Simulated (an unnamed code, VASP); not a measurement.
# GaN: VASP beside the unnamed code

Contents of INCAR:

```
SYSTEM = GaN
PREC = Accurate
ENCUT = 520
EDIFF = 1E-6
ISMEAR = 0
SIGMA = 0.04
LREAL = .False.
LASPH = .True.
NELM = 100
ALGO = Normal
ISIF = 2
LWAVE = .False.
LCHARG = .True.
LDIPOL = .True.
IDIPOL = 3
DIPOL = 0.5 0.5 0.654
GGA = PS
IVDW = 12
LELF = .True.
LVHAR = .True.
LVACPOTAV = .True.
NBANDS = 16
```

The input KPOINTS:

```
regular mesh
0
Gamma
  12 12 1
  0 0 0
```

The input POSCAR:

```
GaN
1.0
    3.1512655721      0.0000000000      0.0000000000
   -1.5756327861      2.7290760395      0.0000000000
    0.0000000000      0.0000000000     21.3400000000
Ga N
1 1
Direct
    0.3333333333      0.6666666667      0.6532612973
    0.6666666667      0.3333333333      0.6543860600
```

Input for the unnamed code:

```yaml
crystal:
  lattice:
    - [3.1512655721, 0.0, 0.0]
    - [-1.5756327861, 2.7290760395, 0.0]
    - [0.0, 0.0, 21.34]
  atoms:
    - { symbol: Ga, position: [0.3333333333, 0.6666666667, 0.6532612973] }
    - { symbol: "N", position: [0.6666666667, 0.3333333333, 0.65438606] }
basis:
  ecutwfc: 420
kpoints:
  mp_grid: { grid: [12, 12, 1] }
hamiltonian:
  xc: pbesol
  dispersion: d3bj
scf:
  occupations: { method: gaussian, width: 0.04 }
  n_extra_bands: 6
  max_iter: 160
output:
  forces: true
  eigenvalues: true
  write_density: true
  write_potential: true
  elf: true
  volumetric_format: npy
efield:
  axis: 3
  dipole_correction: true
```

Alike in both runs: task single point; functional PBEsol; dispersion D3(BJ); k mesh 12 × 12 × 1; occupations gaussian, width 0.04 eV; no spin polarisation.

|  | VASP | unnamed code |
| --- | --- | --- |
| version | VASP 6.6.1 | unnamed code |
| potentials or method | VASP PAW PBE potentials, release 64 (Ga_d, N) | scalar-relativistic, plane waves, PAW |
| plane-wave cutoff (eV) | 520 | 420 |
| valence electrons in the cell | 18 | 18 |

|  | VASP | unnamed code | unnamed code less VASP |
| --- | --- | --- | --- |
| gap on the k mesh at the Fermi level (eV) | 2.50 | 2.50 | -0.008 |
| least direct gap on the mesh (eV) | 2.68 | 2.66 | -0.015 |
| rms of the force components (eV/Å) | 0.050 | 0.048 | -0.0020 |

Atom by atom the forces differ by 0.002 eV/Å (rms over components). The unnamed code warned: «xc_potential_rough_in_thin_density».

Caveats: the PAW data sets were made with another functional, which shifts forces and pressure a little (VASP). Expect the measured gap to be larger: semilocal functionals such as PBEsol lack the derivative discontinuity.

Run times:

- unnamed code: 1.3 s of wall time on 2 threads of an AMD EPYC 9R45 (Zen 5), started by `dft run input.yaml --threads 2 --pin off --max-ram 5120MiB --backend cpu --events-out ev --progress --plain --runs-dir out`.

Each time is that of a single run on a shared host, so it is rough. A time includes anything else that the run computed. The unnamed code was a development build.
